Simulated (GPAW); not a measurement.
Runs of GPAW 26.7.0 on Te2Os. Symmetry: Fm-3m, No. 225, cubic system. The conventional cell has a = 6.711 Å, b = 6.711 Å, c = 6.711 Å, α = 90.00°, β = 90.00°, γ = 90.00°. Os (site symmetry m-3m) has 8 Te at 2.91 Å as nearest neighbours. Te (site symmetry -43m) is surrounded by 4 Os at 2.91 Å. The cell comes from a database or a generator and needn't be the stable form of this composition.

```csv
level,potentials or basis,eigensolver,pressure (GPa)
PBEsol,"PAW data sets generated in the run's folder for this functional, pw",-,-12.6
BLYP,"PAW data sets generated in the run's folder for this functional, pw",davidson,(a)
revPBE,"the program's PAW data sets (release 1.2.1) made for this functional, pw",-,(b)
RPBE,"the program's PAW data sets (release 1.2.1) made for this functional, pw",-,-6.6
LDA,"the program's PAW data sets (release 1.2.1) made for this functional, pw",-,-14.5
r2SCAN,"GPAW PAW data sets (gpaw-data 1.2.1), pw",-,-9.7
```

Alike in all rows: task band structure; no spin polarisation; cell as given; k mesh 7 × 7 × 7; cutoff (eV) 600; smearing fermi-dirac 0.05 eV.

Estimate the missing entries.

(a) -1.9; (b) -7.2.

Caveats: the PAW data sets were made with another functional, which shifts forces and pressure a little (some runs).

Runs at the PBE level aren't shown here.

Wall-clock times with 3 atoms in the input: RPBE band structure, 51 s; revPBE band structure, 51 s; LDA band structure, 52 s; PBEsol band structure, 54 s; BLYP band structure, 61 s; r2SCAN band structure, 2.6 min. They ran on one thread of Intel Xeon 6975P-C (Granite Rapids). The times give a sense of scale, and aren't a controlled comparison. The hosts were shared with other jobs, which can slow a run.
